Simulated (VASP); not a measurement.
PtBr2: single point with r2SCAN+U

The system is PtBr2.

```xyz
3
Lattice="3.4754 -2.1305 0.0000 3.4754 2.1305 0.0000 -0.0034 0.0000 4.9010" Properties=species:S:1:pos:R:3 pbc="T T T"
Pt    0.0000    0.0000    0.0000
Br    4.7804    0.0000    1.4159
Br    2.1669    0.0000    3.4851
```

The cell comes from a database or a generator and needn't be the stable form of this composition.

- Program: VASP 6.6.1
- Task: single point
- Functional: r2SCAN
- Potentials or basis: VASP PAW PBE potentials, release 64 (Pt, Br)
- Cutoff: 520 eV
- k mesh: 5 × 5 × 4
- Occupations: gaussian, width 0.05 eV
- Spin: collinear spin, ferromagnetic start
- Starting moments: [0.5, 0.0, 0.0] μB
- Fixed moment: 0 μB
- Hubbard terms: Pt d U = 3 eV

```yaml
Pressure: -2.5 GPa
Largest_force: 1.353 eV/Å
Net_moment: 0.00 μB per cell
Site_moments: Pt +0.16; Br -0.08 μB
Valence_electrons_inside_the_program's_atomic_spheres: Pt 8.95; Br 4.82
```

Forces in eV/Å, atoms in the order of the input:
```
Pt   0.000  0.000  0.000
Br  -0.359  0.000 -1.304
Br   0.359  0.000  1.304
```

Stress tensor (GPa, compression positive):
```
-5.37  0.00  0.42
 0.00 -2.98  0.00
 0.42  0.00  0.85
```

Eigenvalues of the final occupation matrices:
```tsv
site	spin	trace	eigenvalues
site 1 d	1	4.20	0.56 0.88 0.92 0.92 0.93
site 1 d	2	4.07	0.34 0.92 0.93 0.93 0.96
```

Run time: 3.7 min on 1 thread of Intel(R) Xeon(R) 6975P-C (Granite Rapids), on a shared host, peak memory 0.25 GiB.

Caveat: the PAW data sets were made with another functional, which shifts forces and pressure a little; the total moment is fixed, so each spin has its own Fermi level. The run has no spin-orbit coupling, so splittings on Pt are missing.
